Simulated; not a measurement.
# Al: stackings

The question, for Al: how other stackings of the layers compare in energy and gap.

Method: DFT PBEsol, scalar-relativistic, plane waves, PAW.

1 further run of the same task is left out (it didn't finish).

### 1 The starting structure

Symmetry: P6_3/mmc, No. 194, hexagonal system. The conventional cell has a = 2.851 Å, b = 2.851 Å, c = 4.636 Å, α = 90.00°, β = 90.00°, γ = 120.00°. Around Al (site symmetry -6m2) lie 12 Al at 2.84 to 2.85 Å.

As a file:

```
CELL_PARAMETERS angstrom
2.85079 0.00000 0.00000
-1.42539 2.46886 0.00000
0.00000 0.00000 4.63631
ATOMIC_POSITIONS crystal
Al 0.00000 0.00000 0.00000
Al 0.33333 0.66667 0.50000
```

The cell was made up by rule, so the compound may not exist in this form.

This cell was relaxed beforehand with the same method: volume 16.32 Å³/atom, gap on the mesh none (metal).

### 2 Building the stacking ABABCACACAB (hhhkkhhhhkh)

Close-packed layers are stacked in the order given (one atom a layer) and fully relaxed; h and k in a name mark layers with hexagonal and cubic surroundings. Energies count from the base stacking, -524.5130 eV an atom.

The cell holds 11 Al: a = 2.851 Å, b = 2.851 Å, c = 25.500 Å, α = 90.00°, β = 90.00°, γ = 120.00°.

### 3 Relaxing it

File input.yaml:

```yaml
crystal:
  lattice:
    - [2.8507880358, 0.0, 0.0]
    - [-1.4253940179, 2.4688548598, 0.0]
    - [0.0, 0.0, 25.4996828823]
  atoms:
    - { symbol: Al, position: [0.0, 0.0, 0.0] }
    - { symbol: Al, position: [0.3333333333, 0.6666666667, 0.0909090909] }
    - { symbol: Al, position: [0.0, 0.0, 0.1818181818] }
    - { symbol: Al, position: [0.3333333333, 0.6666666667, 0.2727272727] }
    - { symbol: Al, position: [0.6666666667, 0.3333333333, 0.3636363636] }
    - { symbol: Al, position: [0.0, 0.0, 0.4545454545] }
    - { symbol: Al, position: [0.6666666667, 0.3333333333, 0.5454545455] }
    - { symbol: Al, position: [0.0, 0.0, 0.6363636364] }
    - { symbol: Al, position: [0.6666666667, 0.3333333333, 0.7272727273] }
    - { symbol: Al, position: [0.0, 0.0, 0.8181818182] }
    - { symbol: Al, position: [0.3333333333, 0.6666666667, 0.9090909091] }
basis:
  ecutwfc: 420
kpoints:
  mp_grid: { grid: [18, 18, 2] }
hamiltonian:
  xc: pbesol
scf:
  occupations: { method: gaussian, width: 0.1 }
output:
  forces: true
  stress: true
  eigenvalues: true
  populations: true
  write_density: true
  write_potential: true
  elf: true
  volumetric_format: npy
relax:
  adjacent_minimum: "off"
  f_tol: 0.01
  max_steps: 45
  cell: { stress_tol: 0.05 }
```

Command:

```
$ dft run input.yaml --threads 1 --pin off --max-ram 2560MiB --backend cpu --events-out ev --progress --plain --runs-dir out
```

What it wrote (excerpt; [...] marks lines left out):

```text
Warning: RAYON_NUM_THREADS=1 ignored (pool sized by the plan → 1); use --threads N
[...]
Pseudopotentials: kind: paw
Pseudopotential: Al, paw, valence charge 3, recommended cutoff 420 eV (normal), Al.paw
Functional definition: PBEsol
[...]
Crystal: 11 atoms, lattice volume = 179.471 Å³
Basis set: ecut = 420 eV, 3529 PW (Γ), exchange–correlation on 40×40×360 points (8 copies of the dense FFT grid, shifted against one another)
Bands: 28, of which v1, the nominal top of the filled ones, is band 17 counted from 1 (16 counted from 0)
Symmetry: 12 space group operations
Space group: P-3m1 (ITA 164), of the structure as read, at distance tolerance 5.6e-5 Å
k-points: 74 of 648
[...]
SCF iter   1: F=—  HF=-5769.780954 eV  |F-HF|=—  |Δ(HF+E_count)|=         —  Δρ=1.79e-3  dr2=3.23e-2  ethr=1.77e-3  ⟨swp⟩=7.6  Hψ=11563  notcnv=0  defer=12
[...]
relax step   1: F+E_penalty+E_count = -5769.77890342 eV  Δ(F+E_penalty+E_count) = +0.000e0 eV  max|allowed force component| = 4.342e-2 eV/Å  Δτ_max = 0.0000 Å  P = -0.152 GPa  Ω = 179.471 Å³  (6 SCF iters, dr2 threshold 1.00e-7 eV, accepted)
[...]
relax step   3: F+E_penalty+E_count = -5769.78654007 eV  Δ(F+E_penalty+E_count) = -5.191e-4 eV  max|allowed force component| = 1.399e-2 eV/Å  Δτ_max = 0.0065 Å  P = +0.091 GPa  Ω = 178.985 Å³  energy of the carried Pulay correction = +1.924e-4 eV  (5 SCF iters, dr2 threshold 7.22e-7 eV, accepted)
[...]
relax step   4: F+E_penalty+E_count = -5769.78876938 eV  Δ(F+E_penalty+E_count) = -2.229e-3 eV  max|allowed force component| = 3.332e-3 eV/Å  Δτ_max = 0.0068 Å  P = -0.031 GPa  Ω = 179.194 Å³  energy of the carried Pulay correction = +1.098e-4 eV  (5 SCF iters, dr2 threshold 5.67e-7 eV, accepted)
```

### 4 More of the same log: stacking ABABCACACAB

Output, continued:

```text
Crystal: 11 atoms, lattice volume = 179.121 Å³
iter 1 solved again at ethr=2.27e-7 eV; its pass at ethr=3.10e-3 eV (dr2=7.49e-5 eV) is discarded
SCF iter   1: F=—  HF=-5769.788976 eV  |F-HF|=—  |Δ(HF+E_count)|=         —  Δρ=1.24e-4  dr2=7.81e-5  ethr=2.27e-7  ⟨swp⟩=2.3  Hψ=11026  notcnv=0
preconditioner: auto → Kerker (q_TF=auto, 2.058 Å⁻¹)  [metal: Δε(μ)=0.013 eV  Ē_g=7.472 eV  σ=0.100 eV  W_gap=0.07  n_scr=16 (ndim 8)  ℏωp=15.9 eV  f_vac=0.000  D(μ)=4.54/eV (n_scr^D=16)]
SCF iter   2: F=—  HF=-5769.788952 eV  |F-HF|=—  |Δ(HF+E_count)|=   2.42e-5  Δρ=7.52e-5  dr2=2.14e-5  ethr=2.27e-7  ⟨swp⟩=1.0  Hψ=2072  notcnv=0
SCF iter   3: F=—  HF=-5769.788948 eV  |F-HF|=—  |Δ(HF+E_count)|=   4.47e-6  Δρ=6.79e-6  dr2=1.07e-7  ethr=6.49e-8  ⟨swp⟩=1.1  Hψ=2204  notcnv=0
SCF iter   4: F=-5769.788948 eV  HF=-5769.788948 eV  |F-HF|=8.42e-10  |Δ(HF+E_count)|=   2.48e-8  Δρ=6.49e-7  dr2=1.38e-9  ethr=7.66e-11  ⟨swp⟩=9.4  Hψ=11323  notcnv=0
SCF 5 converged in 4 iterations: F = -5769.788948 eV  dr2 = 1.38e-9
relax step   5: F+E_penalty+E_count = -5769.78894763 eV  Δ(F+E_penalty+E_count) = -1.783e-4 eV  max|allowed force component| = 6.123e-4 eV/Å  Δτ_max = 0.0007 Å  P = +0.004 GPa  Ω = 179.121 Å³  energy of the carried Pulay correction = +1.384e-4 eV  (4 SCF iters, dr2 threshold 2.53e-8 eV, accepted)
Initial wavefunctions: pseudopotential atomic-orbital guess (no wavefunctions were taken with the density)
iter 1 solved again at ethr=2.29e-8 eV; its pass at ethr=3.10e-3 eV (dr2=7.55e-6 eV) is discarded
SCF iter   1: F=—  HF=-5769.788922 eV  |F-HF|=—  |Δ(HF+E_count)|=         —  Δρ=1.34e-5  dr2=3.03e-8  ethr=2.29e-8  ⟨swp⟩=3.4  Hψ=16723  notcnv=0
SCF iter   2: F=—  HF=-5769.788907 eV  |F-HF|=—  |Δ(HF+E_count)|=   1.53e-5  Δρ=6.97e-6  dr2=9.41e-9  ethr=9.18e-11  ⟨swp⟩=2.1  Hψ=3335  notcnv=0
SCF iter   3: F=—  HF=-5769.788907 eV  |F-HF|=—  |Δ(HF+E_count)|=   1.73e-8  Δρ=8.65e-7  dr2=3.05e-10  ethr=2.85e-11  ⟨swp⟩=1.6  Hψ=2718  notcnv=0
SCF iter   4: F=-5769.788907 eV  HF=-5769.788907 eV  |F-HF|=5.73e-11  |Δ(HF+E_count)|=  2.92e-10  Δρ=1.35e-7  dr2=7.95e-11  ethr=1.00e-12  ⟨swp⟩=8.2  Hψ=9324  notcnv=0
SCF 6 converged in 4 iterations: F = -5769.788907 eV  dr2 = 7.95e-11
relax step   6: F+E_penalty+E_count = -5769.78890716 eV  Δ(F+E_penalty+E_count) = +4.047e-5 eV  max|allowed force component| = 6.541e-4 eV/Å  Δτ_max = 0.0000 Å  P = +0.003 GPa  Ω = 179.121 Å³  stress off target by 7.52e-3 GPa  SCF on the basis re-selected at this cell (its energy is not comparable with the rows above)  (4 SCF iters)
basis re-selected at this cell: Δ(F+E_penalty+E_count) = +4.047e-5 eV, ΔP = -0.001 GPa vs the last step (what re-selecting the basis moved, of the pressure what is left beyond the Pulay correction that the steps carried, after the strain that the cell walked since its last selection, with what the two solves' SCF thresholds leave and, on support functions, any second-order correction that the steps lacked; it is no measure of the basis error at this ecutwfc). This SCF's stress stands 7.52e-3 GPa from its target on what of the cell is left free (relax.cell.stress_tol is 5.00e-2 GPa) and its largest allowed force component is 6.54e-4 eV/Å (relax.f_tol is 1.00e-2 eV/Å): within both
SCF converged after 4 iterations
Free energy (F): -5769.788907 eV
Harris-Foulkes:  -5769.788907 eV  (|F-HF|=5.73e-11)
Internal energy: -5769.766213 eV  (E = F + TS)
E sigma→0 (E₀):  -5769.777560 eV
Entropy (-TS):   -0.022694 eV (-2.063 meV/atom)
Fermi energy:    7.974813 eV
--- Per-component energies (eV) ---
  E_band       = 117.848201
  E_kinetic    = 253.061004
  E_local      = 109.409985  (includes V_loc(G=0)·N_el)
  E_nonlocal   = 114.832061
  E_hartree    = 1.164607
  E_xc         = -434.333013
  E_vxc        = -321.844887  (∫ρ·V_xc dr)
  E_paw        = -5001.984188  (= ΣΔE_a)
  E_vpaw       = -39.939150  (= ΣTr[D̂ρ^β])
  E_aug_tail   = -0.000028  (compensation charges beyond the density's cutoff)
  E_ewald      = -812.127171
  E_core_change = 0.210529  (= ΣΔE_core)
  E_smearing   = -0.022694  (= −TS)
  E_closure    = -0.000000  (closes the sum)
  Σ components = -5769.788907   (vs F -5769.788907, Δ=0.00e0)
--- Forces (eV/Å), atoms counted from 1 ---
  atom   1  Al     0.00000000     0.00000000    -0.00005362
  atom   2  Al     0.00000000    -0.00000000     0.00032227
  atom   3  Al     0.00000000     0.00000000    -0.00065410
  atom   4  Al     0.00000000     0.00000000    -0.00044410
  atom   5  Al     0.00000000    -0.00000000     0.00044410
  atom   6  Al     0.00000000    -0.00000000     0.00065410
  atom   7  Al    -0.00000000     0.00000000    -0.00032227
  atom   8  Al     0.00000000    -0.00000000     0.00005362
  atom   9  Al     0.00000000     0.00000000     0.00010146
  atom  10  Al     0.00000000    -0.00000000     0.00000000
  atom  11  Al     0.00000000    -0.00000000    -0.00010146
  max |Σ_I F_I| component: 5.78e-19 eV/Å
--- Stress (GPa, compression-positive) ---
        0.001346       0.000000       0.000000
       -0.000000       0.001346      -0.000000
        0.000000      -0.000000       0.007518
  P = ⅓ Tr σ = 0.0034 GPa (0.034 kbar)
--- Band table (eV; the first three rows and the last of 74) ---
  k-point 0: bands = ["-3.1946", "-2.9880", "-2.9556", "-2.3125", "-2.3018", "-1.2087", "-1.2057", "0.3169", "0.3208", "2.2530", "2.2623", "4.5957", "4.6050", "7.3169", "7.3202", "10.3938", "10.3960", "13.7839", "13.7861", "17.3381", "17.3812", "18.9527", "18.9527", "19.0156", "19.0156", "19.1450", "19.1450", "19.1940"]
  k-point 1: bands = ["-3.1436", "-3.1345", "-2.6971", "-2.6910", "-1.8121", "-1.8102", "-0.5027", "-0.4907", "1.2222", "1.2533", "3.3094", "3.4508", "5.8994", "5.9261", "8.8091", "8.8188", "12.0547", "12.0555", "15.5659", "15.5667", "18.9746", "18.9746", "18.9931", "18.9931", "19.0257", "19.0724", "19.1125", "19.1125"]
  k-point 2: bands = ["-3.1187", "-2.9122", "-2.8798", "-2.2371", "-2.2264", "-1.1339", "-1.1309", "0.3908", "0.3948", "2.3258", "2.3350", "4.6672", "4.6765", "7.3861", "7.3894", "10.4586", "10.4610", "13.8345", "13.8401", "17.0610", "17.3012", "17.4537", "17.5308", "17.6842", "17.9393", "18.0853", "18.1067", "18.1386"]
  k-point 73: bands = ["4.7306", "4.7622", "4.7622", "4.7624", "4.8670", "4.8670", "5.1132", "5.1376", "5.2008", "5.2008", "5.2326", "5.2326", "5.6113", "5.7802", "5.7802", "6.2192", "6.2913", "6.2913", "7.3503", "7.3503", "7.4829", "7.6815", "7.6815", "7.7976", "8.9627", "8.9627", "9.0317", "9.1776"]
--- Relaxed structure (5 steps of the walk, 5 accepted, 1 SCFs on fresh bases) ---
  F+E_penalty+E_count = -5769.78890716 eV   max|allowed force component| = 6.541e-4 eV/Å   (the final SCF, on the basis selected at the relaxed cell)
  cell:  # Å, volume = 179.1211 Å³
    - [2.8316841652169273, 3.1147531667191606e-33, -1.9726770055888017e-32]
    - [-1.4158420826084637, 2.4523104225719905, 4.439575658510612e-19]
    - [-1.2073010703694107e-31, 4.585436481794298e-18, 25.79446869617926]
  atoms:
    - { symbol: Al, position: [-1.7584292582282705e-22, -3.5168585164577424e-22, -9.201005357353562e-7] }
    - { symbol: Al, position: [0.33333333333333337, 0.6666666666666667, 0.09122104910405153] }
    - { symbol: Al, position: [1.35186784470288e-19, 2.7037356894057674e-19, 0.1825255345688744] }
    - { symbol: Al, position: [0.33333333333333337, 0.6666666666666667, 0.27319233909932145] }
    - { symbol: Al, position: [0.6666666666666667, 0.33333333333333337, 0.36317129726431496] }
    - { symbol: Al, position: [-1.3518678447028796e-19, -2.703735689405764e-19, 0.45383810179476197] }
    - { symbol: Al, position: [0.6666666666666667, 0.33333333333333337, 0.5451425872595849] }
    - { symbol: Al, position: [1.7584292582303166e-22, 3.516858516460633e-22, 0.636364556464172] }
    - { symbol: Al, position: [0.6666666666666667, 0.33333333333333337, 0.727598014952907] }
    - { symbol: Al, position: [-1.925929944387236e-34, 1.925929944387236e-34, 0.8181818181818182] }
    - { symbol: Al, position: [0.33333333333333337, 0.6666666666666667, 0.9087656214107295] }
--- Löwdin populations: 11 sites ---
  site symbol       q [e]
     0     Al      2.9539
     1     Al      2.9566
     2     Al      2.9578
     3     Al      2.9500
     4     Al      2.9500
     5     Al      2.9578
     6     Al      2.9566
     7     Al      2.9539
     8     Al      2.9602
     9     Al      2.9401
    10     Al      2.9602
  spilling = 0.015233 (of n_electrons = 33.000000)
```

Run time: 69 s. Hardware: 1 thread of Intel Xeon 6975P-C (Granite Rapids), shared host; peak memory 0.65 GiB.

Step by step:

```
step  energy from step 1 (eV/cell)  largest force component (eV/Å)  pressure (GPa)  volume (Å³)
   1                        0.0000                          0.0434           -0.15       179.47
   2                       -0.0071                          0.0107            0.06       179.00
   3                       -0.0076                          0.0140            0.09       178.98
   4                       -0.0099                          0.0033           -0.03       179.19
   5                       -0.0100                          0.0006            0.00       179.12
   6                       -0.0100                          0.0007            0.00       179.12
```

Step 1 is the start. Step 6 repeats the geometry before on a plane-wave basis chosen anew for that cell, so the energy can jump there without any move; the table keeps such jumps.

| input's cell | before | after | change |
| --- | --- | --- | --- |
| a (Å) | 2.851 | 2.832 | -0.7 % |
| b (Å) | 2.851 | 2.832 | -0.7 % |
| c (Å) | 25.500 | 25.794 | +1.2 % |
| volume (Å³/atom) | 16.32 | 16.28 | -0.2 % |

The largest move, 0.02 Å, apart from the change of the cell, is shared by several atoms, Al3 among them.

Site by site:

```
atom  Löwdin electrons
 Al1              2.95
 Al2              2.96
 Al3              2.96
 Al4              2.95
 Al5              2.95
 Al6              2.96
 Al7              2.96
 Al8              2.95
 Al9              2.96
Al10              2.94
Al11              2.96
```

The Löwdin counts miss 0.50 of the 33 electrons, which the atomic orbitals do not span, so they are no charges.

Density in a lattice plane of the grid's cell (edges 2.83 and 25.79 Å, at 0.000 of the third edge), which holds Al.

Values in e/Å³, 12 rows by 6 columns:
```
0.19 0.21 0.22 0.20 0.22 0.21
0.09 0.14 0.21 0.20 0.21 0.14
0.19 0.20 0.21 0.20 0.21 0.20
0.19 0.21 0.19 0.17 0.19 0.21
0.19 0.19 0.18 0.18 0.18 0.19
0.20 0.20 0.18 0.17 0.18 0.20
0.22 0.21 0.18 0.17 0.18 0.21
0.13 0.15 0.20 0.22 0.20 0.15
0.19 0.20 0.20 0.20 0.20 0.20
0.09 0.14 0.21 0.19 0.21 0.14
0.19 0.21 0.22 0.20 0.22 0.21
0.06 0.10 0.22 0.21 0.22 0.10
```
Columns run along the first of these edges and rows up along the second, over one cell in 6 and 12 even steps from the bottom left corner. Atoms in the plane (fractional): Al at (1.00, 1.00), Al at (0.00, 0.18), Al at (1.00, 0.45), Al at (0.00, 0.64), Al at (1.00, 0.82).

ELF in the same plane.

Ten even steps from ' ' (0.03) to '@' (0.63):
```
@@%%%%##%%%%
%%@@@@##@@@@
**%%%%##%%%%
  --@@%%@@--
%%%%@@%%@@%%
%%%%%%%%%%%%
  ..@@@@@@..
%%@@%%##%%@@
%%@@@@##@@@@
@@@@######@@
--  @@@@@@  
@@@@%%##%%@@
##%%@@@@@@%%
==**%%@@%%**
@@@@@@##@@@@
  ::@@%%@@::
##%%%%##%%%%
%%@@@@##@@@@
@@%%%%##%%%%
==  @@@@@@  
```
Columns run along the first of these edges and rows up along the second, over one cell in 6 and 20 even steps from the bottom left corner. Atoms in the plane (fractional): Al at (1.00, 1.00), Al at (0.00, 0.18), Al at (1.00, 0.45), Al at (0.00, 0.64), Al at (1.00, 0.82).

Both are smooth fields of the valence electrons: close to the nuclei they are not physical.

The highest ELF values outside the cores: 0.65 beside Al, off the lines to its neighbours, 1.0 Å from Al; 0.64 on the Al–Al line, 1.1 Å from Al.

### 5 Changed: ecutwfc 400 eV

File input.yaml:

```yaml
crystal:
  lattice:
    - [2.8316841652, 0.0, 0.0]
    - [-1.4158420826, 2.4523104226, 0.0]
    - [0.0, 0.0, 25.7944686962]
  atoms:
    - { symbol: Al, position: [0.0, 0.0, -9.201e-07] }
    - { symbol: Al, position: [0.3333333333, 0.6666666667, 0.0912210491] }
    - { symbol: Al, position: [0.0, 0.0, 0.1825255346] }
    - { symbol: Al, position: [0.3333333333, 0.6666666667, 0.2731923391] }
    - { symbol: Al, position: [0.6666666667, 0.3333333333, 0.3631712973] }
    - { symbol: Al, position: [0.0, 0.0, 0.4538381018] }
    - { symbol: Al, position: [0.6666666667, 0.3333333333, 0.5451425873] }
    - { symbol: Al, position: [0.0, 0.0, 0.6363645565] }
    - { symbol: Al, position: [0.6666666667, 0.3333333333, 0.727598015] }
    - { symbol: Al, position: [0.0, 0.0, 0.8181818182] }
    - { symbol: Al, position: [0.3333333333, 0.6666666667, 0.9087656214] }
basis:
  ecutwfc: "400 eV"
kpoints:
  mp_grid: { grid: [18, 18, 2] }
hamiltonian:
  xc: pbesol
scf:
  occupations: { method: gaussian, width: 0.1 }
output:
  forces: true
  eigenvalues: true
  stress: true
```

Command:

```
$ dft run input.yaml --threads 1 --pin off --max-ram 2560MiB --backend cpu --events-out ev --progress --plain --runs-dir out
```

What it wrote (excerpt; [...] marks lines left out):

```text
Warning: basis.ecutwfc = 400 eV is below the records' recommended 420 eV, and the density's cutoff is lower with it unless basis.ecutrho_ratio is high enough to keep the records' density cutoff: compare with a run at a higher cutoff
Warning: RAYON_NUM_THREADS=1 ignored (pool sized by the plan → 1); use --threads N
[...]
[... 3 set-up lines as earlier in the session ...]
[...]
Crystal: 11 atoms, lattice volume = 179.121 Å³
Basis set: ecut = 400 eV, 3247 PW (Γ), exchange–correlation on 40×40×360 points (8 copies of the dense FFT grid, shifted against one another)
Bands: 28, of which v1, the nominal top of the filled ones, is band 17 counted from 1 (16 counted from 0)
[... 2 set-up lines as earlier in the session ...]
k-points: 74 of 648
[...]
SCF iter   1: F=—  HF=-5769.782468 eV  |F-HF|=—  |Δ(HF+E_count)|=         —  Δρ=1.70e-3  dr2=3.04e-2  ethr=1.77e-3  ⟨swp⟩=7.6  Hψ=11621  notcnv=0  defer=11
[...]
SCF iter   6: F=-5769.780787 eV  HF=-5769.780787 eV  |F-HF|=1.18e-9  |Δ(HF+E_count)|=   1.53e-8  Δρ=7.65e-7  dr2=1.85e-9  ethr=1.94e-10  ⟨swp⟩=7.6  Hψ=8945  notcnv=0
[...]
SCF converged after 6 iterations
Free energy (F): -5769.780787 eV
[...]
E sigma→0 (E₀):  -5769.769441 eV
Entropy (-TS):   -0.022693 eV (-2.063 meV/atom)
Fermi energy:    7.974966 eV
[...]
--- Forces (eV/Å), atoms counted from 1 ---
  atom   1  Al     0.00000000     0.00000000    -0.00003570
  atom   2  Al     0.00000000    -0.00000000     0.00029691
  atom   3  Al     0.00000000     0.00000000    -0.00034950
  atom   4  Al     0.00000000     0.00000000    -0.00025491
  atom   5  Al    -0.00000000    -0.00000000     0.00025491
  atom   6  Al    -0.00000000    -0.00000000     0.00034950
  atom   7  Al    -0.00000000     0.00000000    -0.00029691
  atom   8  Al     0.00000000    -0.00000000     0.00003570
[...]
--- Stress (GPa, compression-positive) ---
       -0.006368       0.000000       0.000000
        0.000000      -0.006368       0.000000
        0.000000       0.000000       0.011272
  P = ⅓ Tr σ = -0.0005 GPa (-0.005 kbar)
--- Band table (eV; the first three rows and the last of 74) ---
[... band rows left out ...]
[...]
```

Run time: 8.9 s. Hardware: 1 thread of Intel Xeon 6975P-C (Granite Rapids), shared host; peak memory 0.59 GiB.

| run | ending | energy change | pressure (GPa) | gap (eV) | force (eV/Å) | cycles | time |
| --- | --- | --- | --- | --- | --- | --- | --- |
| step 3 | converged | 0 | 0.0 | 0.00 | 0.00 | - | 69 s |
| variant | converged | +0.7 meV/atom | 0.0 | 0.00 | 0.00 | 6 | 8.9 s |

Changing the cutoff moves the energy by +0.7 meV/atom. The lower cutoff gives the higher energy: the smaller basis describes the state less well. The log warns that the cutoff is under what these potentials recommend, so the shift is basis error.

From the relaxation run:

| Property | Result |
| --- | --- |
| excess energy (meV/atom) | -12.2 |
| layer spacing (Å) | 2.345 |
| a (Å) | 2.832 |
| gap on the mesh (eV) | 0 |

### 6 Summary of results

| quantity | value |
| --- | --- |
| stacking ABC (kkk) (run before this session) | excess energy -34.4 meV/atom; layer spacing 2.311 Å; a 2.844 Å; gap on the mesh 0 eV |
| stacking ABAC (khkh) (run before this session) | excess energy -21.6 meV/atom; layer spacing 2.312 Å; a 2.847 Å; gap on the mesh 0 eV |
| stacking ABCACB (hkkhkk) (run before this session) | excess energy -26.6 meV/atom; layer spacing 2.333 Å; a 2.834 Å; gap on the mesh 0 eV |
| stacking ABABCBCAC (khhkhhkhh) (run before this session) | excess energy -16.4 meV/atom; layer spacing 2.336 Å; a 2.838 Å; gap on the mesh 0 eV |
| stacking ABCAC (kkkhh) (run before this session) | excess energy -24.0 meV/atom; layer spacing 2.306 Å; a 2.852 Å; gap on the mesh 0 eV |
| stacking ABABCACACAB (hhhkkhhhhkh) | excess energy -12.2 meV/atom; layer spacing 2.345 Å; a 2.832 Å; gap on the mesh 0 eV |
| step 5, run with ecutwfc 400 eV (against step 3) | +0.7 meV/atom |

What this shows: By excess energy the stacking ABC (kkk) comes lowest, at -34.4 meV/atom, and the stacking ABABCACACAB (hhhkkhhhhkh) highest, at -12.2 meV/atom. Each relaxation kept the symmetry of its start.
